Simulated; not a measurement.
A strain series on a free-standing MoSi2N4-type monolayer of WSi2N4 with r2SCAN; the unstrained cell is the r2SCAN minimum. Note: simulated data, non-magnetic, for a generated structure that need not be the stable one.

Input of the unstrained run:
```yaml
crystal:
  lattice:
    - [2.8957892972, 0.0, 0.0]
    - [-1.4478946486, 2.5078270954, 0.0]
    - [0.0, 0.0, 37.7607894608]
  atoms:
    - { symbol: W, position: [0.0, 0.0, 0.3442724632] }
    - { symbol: "N", position: [0.3333333333, 0.6666666667, 0.3774072082] }
    - { symbol: "N", position: [0.3333333333, 0.6666666667, 0.3111377182] }
    - { symbol: Si, position: [0.3333333333, 0.6666666667, 0.4233598901] }
    - { symbol: Si, position: [0.3333333333, 0.6666666667, 0.2651850363] }
    - { symbol: "N", position: [0.6666666667, 0.3333333333, 0.4364088837] }
    - { symbol: "N", position: [0.6666666667, 0.3333333333, 0.2521360427] }
  periodic: [true, true, false]
kpoints:
  mp_grid: { grid: [12, 12, 1] }
  band_path:
    path: [[0.0, 0.0, 0.0], [0.5, 0.0, 0.0], [0.3333333333, 0.3333333333, 0.0]]
    npoints: 1
hamiltonian:
  xc: r2scan
scf:
  occupations: { method: fixed }
  n_extra_bands: 5
output:
  forces: true
  stress: true
  eigenvalues: true
  write_density: true
  write_potential: true
  elf: true
  volumetric_format: npy
```

Its main results, and the levels near the gap at the points of the path (eV from the Fermi energy, bands numbered from 0, names kept under strain):
```
Crystal: 7 atoms, lattice volume = 274.224 Å³
Basis set: ecut = 500 eV, 6869 PW (Γ)
Symmetry: 12 space group operations
Space group: P-6m2 (ITA 187)
k-points: 19 of 144 (time reversal used)
Free energy (F): -13222.391487 eV
Fermi energy:    -5.173981 eV
--- Forces (eV/Å), atoms counted from 1 ---
  atom   1  W       0.00000      0.00000      0.00000
  atom   2  N       0.00000      0.00000    -0.00055
  atom   3  N       0.00000      0.00000      0.00055
  atom   4  Si      0.00000      0.00000      0.00374
  atom   5  Si      0.00000      0.00000    -0.00374
  atom   6  N       0.00000      0.00000    -0.00227
  atom   7  N       0.00000      0.00000      0.00227
--- 2D stress c σ (N/m, compression-positive) ---
       -0.003392       0.000000       0.000000
        0.000000      -0.003392       0.000000
        0.000000       0.000000       0.000000
  P = ½ c Tr σ = -0.0034 N/m
```
```tsv
point	band_18	band_19	band_20	band_21	band_22	band_23
Γ	-2.944	-2.844	0.000	3.109	3.109	3.916
M	-2.471	-2.410	-1.325	2.690	3.212	4.315
K	-3.053	-2.724	-0.344	2.224	5.043	5.681
```

Another run changes these blocks:
```yaml
crystal:
  lattice:
    - [2.8089156183, 0.0, 0.0]
    - [-1.4044578092, 2.4325922826, 0.0]
    - [0.0, 0.0, 37.7607894608]
  atoms:
    - { symbol: W, position: [0.0, 0.0, 0.3442724632] }
    - { symbol: "N", position: [0.3333333333, 0.6666666667, 0.3781240087] }
    - { symbol: "N", position: [0.3333333333, 0.6666666667, 0.3104209177] }
    - { symbol: Si, position: [0.3333333333, 0.6666666667, 0.4239313787] }
    - { symbol: Si, position: [0.3333333333, 0.6666666667, 0.2646135477] }
    - { symbol: "N", position: [0.6666666667, 0.3333333333, 0.4379748341] }
    - { symbol: "N", position: [0.6666666667, 0.3333333333, 0.2505700923] }
  periodic: [true, true, false]
kpoints:
  mp_grid: { grid: [12, 12, 1] }
  band_path:
    path:
      - [0.0, 0.0, 0.0]
      - [0.5, 0.0, 0.0]
      - [0.3333333333, 0.3333333333, 0.0]
      - [0.0, 0.5, 0.0]
    npoints: 1
```

```
Crystal: 7 atoms, lattice volume = 258.017 Å³
Basis set: ecut = 500 eV, 6521 PW (Γ)
Symmetry: 12 space group operations
Space group: P-6m2 (ITA 187)
k-points: 19 of 144 (time reversal used)
Free energy (F): -13222.059110 eV
Fermi energy:    -5.635495 eV
--- Forces (eV/Å), atoms counted from 1 ---
  atom   1  W       0.00000      0.00000      0.00000
  atom   2  N       0.00000      0.00000      0.00053
  atom   3  N       0.00000      0.00000    -0.00053
  atom   4  Si      0.00000      0.00000    -0.00171
  atom   5  Si      0.00000      0.00000      0.00171
  atom   6  N       0.00000      0.00000    -0.00037
  atom   7  N       0.00000      0.00000      0.00037
--- 2D stress c σ (N/m, compression-positive) ---
       25.975880       0.000000       0.000000
        0.000000      25.975880       0.000000
        0.000000       0.000000       0.000000
  P = ½ c Tr σ = 25.9759 N/m
```
```tsv
point	band_18	band_19	band_20	band_21	band_22	band_23
Γ	-2.411	-2.411	-0.012	3.459	3.459	4.582
M	-2.283	-1.948	-1.129	3.091	3.603	5.269
K	-2.914	-2.560	0.000	3.152	5.449	5.660
(0,1/2,0)	-2.283	-1.948	-1.129	3.091	3.603	5.269
```

**Question.** Which strain is this, and what did it do?

**Answer.** In-plane biaxial -3.0 %, atoms relaxed again. r2SCAN: the gap goes from 2.224 to 3.091 eV (+0.867 eV); the edges move from Γ → K to K → M.

In-plane biaxial -2.0 %. The input changes in these blocks:
```yaml
crystal:
  lattice:
    - [2.8378735113, 0.0, 0.0]
    - [-1.4189367556, 2.4576705535, 0.0]
    - [0.0, 0.0, 37.7607894608]
  atoms:
    - { symbol: W, position: [0.0, 0.0, 0.3442724632] }
    - { symbol: "N", position: [0.3333333333, 0.6666666667, 0.3778769344] }
    - { symbol: "N", position: [0.3333333333, 0.6666666667, 0.310667992] }
    - { symbol: Si, position: [0.3333333333, 0.6666666667, 0.4237327343] }
    - { symbol: Si, position: [0.3333333333, 0.6666666667, 0.2648121921] }
    - { symbol: "N", position: [0.6666666667, 0.3333333333, 0.4374249702] }
    - { symbol: "N", position: [0.6666666667, 0.3333333333, 0.2511199562] }
  periodic: [true, true, false]
kpoints:
  mp_grid: { grid: [12, 12, 1] }
  band_path:
    path:
      - [0.0, 0.0, 0.0]
      - [0.5, 0.0, 0.0]
      - [0.3333333333, 0.3333333333, 0.0]
      - [0.0, 0.5, 0.0]
    npoints: 1
```

```
Crystal: 7 atoms, lattice volume = 263.365 Å³
Basis set: ecut = 500 eV, 6641 PW (Γ)
Symmetry: 12 space group operations
Space group: P-6m2 (ITA 187)
k-points: 19 of 144 (time reversal used)
Free energy (F): -13222.246786 eV
Fermi energy:    -5.462466 eV
--- Forces (eV/Å), atoms counted from 1 ---
  atom   1  W       0.00000      0.00000      0.00000
  atom   2  N       0.00000      0.00000    -0.00081
  atom   3  N       0.00000      0.00000      0.00081
  atom   4  Si      0.00000      0.00000      0.00124
  atom   5  Si      0.00000      0.00000    -0.00124
  atom   6  N       0.00000      0.00000    -0.00064
  atom   7  N       0.00000      0.00000      0.00064
--- 2D stress c σ (N/m, compression-positive) ---
       16.623123       0.000000       0.000000
        0.000000      16.623123       0.000000
        0.000000       0.000000       0.000000
  P = ½ c Tr σ = 16.6231 N/m
```
```tsv
point	band_18	band_19	band_20	band_21	band_22	band_23
Γ	-2.606	-2.606	0.000	3.338	3.338	4.349
M	-2.338	-2.134	-1.199	2.955	3.472	4.934
K	-2.977	-2.629	-0.119	2.827	5.321	5.662
(0,1/2,0)	-2.338	-2.134	-1.199	2.955	3.472	4.934
```

r2SCAN: the gap goes from 2.224 to 2.827 eV (+0.603 eV).

In-plane biaxial -1.0 %. The input changes in these blocks:
```yaml
crystal:
  lattice:
    - [2.8668314043, 0.0, 0.0]
    - [-1.4334157021, 2.4827488245, 0.0]
    - [0.0, 0.0, 37.7607894608]
  atoms:
    - { symbol: W, position: [0.0, 0.0, 0.3442724632] }
    - { symbol: "N", position: [0.3333333333, 0.6666666667, 0.3776387074] }
    - { symbol: "N", position: [0.3333333333, 0.6666666667, 0.310906219] }
    - { symbol: Si, position: [0.3333333333, 0.6666666667, 0.4235444849] }
    - { symbol: Si, position: [0.3333333333, 0.6666666667, 0.2650004415] }
    - { symbol: "N", position: [0.6666666667, 0.3333333333, 0.4369041283] }
    - { symbol: "N", position: [0.6666666667, 0.3333333333, 0.2516407981] }
  periodic: [true, true, false]
kpoints:
  mp_grid: { grid: [12, 12, 1] }
  band_path:
    path:
      - [0.0, 0.0, 0.0]
      - [0.5, 0.0, 0.0]
      - [0.3333333333, 0.3333333333, 0.0]
      - [0.0, 0.5, 0.0]
    npoints: 1
output:
  forces: true
  stress: true
  eigenvalues: true
```

```
Crystal: 7 atoms, lattice volume = 268.767 Å³
Basis set: ecut = 500 eV, 6761 PW (Γ)
Symmetry: 12 space group operations
Space group: P-6m2 (ITA 187)
k-points: 19 of 144 (time reversal used)
Free energy (F): -13222.356055 eV
Fermi energy:    -5.304590 eV
--- Forces (eV/Å), atoms counted from 1 ---
  atom   1  W       0.00000      0.00000      0.00000
  atom   2  N       0.00000      0.00000    -0.00073
  atom   3  N       0.00000      0.00000      0.00073
  atom   4  Si      0.00000      0.00000      0.00082
  atom   5  Si      0.00000      0.00000    -0.00082
  atom   6  N       0.00000      0.00000    -0.00044
  atom   7  N       0.00000      0.00000      0.00044
--- 2D stress c σ (N/m, compression-positive) ---
        7.975224       0.000000       0.000000
        0.000000       7.975224       0.000000
        0.000000       0.000000       0.000000
  P = ½ c Tr σ = 7.9752 N/m
```
```tsv
point	band_18	band_19	band_20	band_21	band_22	band_23
Γ	-2.787	-2.787	0.000	3.217	3.217	4.123
M	-2.384	-2.312	-1.268	2.817	3.338	4.612
K	-3.027	-2.688	-0.238	2.514	5.181	5.665
(0,1/2,0)	-2.384	-2.312	-1.268	2.817	3.338	4.612
```

r2SCAN: the gap goes from 2.224 to 2.514 eV (+0.290 eV).

In-plane biaxial +1.0 %. The input changes in these blocks:
```yaml
crystal:
  lattice:
    - [2.9247471902, 0.0, 0.0]
    - [-1.4623735951, 2.5329053664, 0.0]
    - [0.0, 0.0, 37.7607894608]
  atoms:
    - { symbol: W, position: [0.0, 0.0, 0.3442724632] }
    - { symbol: "N", position: [0.3333333333, 0.6666666667, 0.3771859069] }
    - { symbol: "N", position: [0.3333333333, 0.6666666667, 0.3113590195] }
    - { symbol: Si, position: [0.3333333333, 0.6666666667, 0.4231847974] }
    - { symbol: Si, position: [0.3333333333, 0.6666666667, 0.265360129] }
    - { symbol: "N", position: [0.6666666667, 0.3333333333, 0.4359341582] }
    - { symbol: "N", position: [0.6666666667, 0.3333333333, 0.2526107682] }
  periodic: [true, true, false]
output:
  forces: true
  stress: true
  eigenvalues: true
```

```
Crystal: 7 atoms, lattice volume = 279.736 Å³
Basis set: ecut = 500 eV, 7193 PW (Γ)
Symmetry: 12 space group operations
Space group: P-6m2 (ITA 187)
k-points: 19 of 144 (time reversal used)
Free energy (F): -13222.357533 eV
Fermi energy:    -5.067269 eV
--- Forces (eV/Å), atoms counted from 1 ---
  atom   1  W       0.00000      0.00000      0.00000
  atom   2  N       0.00000      0.00000    -0.00185
  atom   3  N       0.00000      0.00000      0.00185
  atom   4  Si      0.00000      0.00000      0.00122
  atom   5  Si      0.00000      0.00000    -0.00122
  atom   6  N       0.00000      0.00000      0.00021
  atom   7  N       0.00000      0.00000    -0.00021
--- 2D stress c σ (N/m, compression-positive) ---
       -7.333922       0.000000       0.000000
        0.000000      -7.333922       0.000000
        0.000000       0.000000       0.000000
  P = ½ c Tr σ = -7.3339 N/m
```
```tsv
point	band_18	band_19	band_20	band_21	band_22	band_23
Γ	-3.077	-2.839	0.000	3.014	3.014	3.727
M	-2.611	-2.418	-1.370	2.573	3.096	4.027
K	-3.058	-2.739	-0.438	1.959	4.907	5.710
```

r2SCAN: the gap goes from 2.224 to 1.959 eV (-0.265 eV).

Spin-orbit coupling is left out, which matters wherever the heavy atoms make up the band edges.

Time and hardware: 5 timed runs behind this (r2SCAN single point; inputs of 7 atoms) took 16 to 19 s of wall time each (median 18 s), on 2 threads of AMD EPYC 7R13 (Zen 3). Launch command: `dft run input.yaml --threads 2 --pin off --max-ram 18432MiB --backend cpu --events-out ev --progress --plain --runs-dir out`. The hosts were shared with other jobs. The program was a development build.
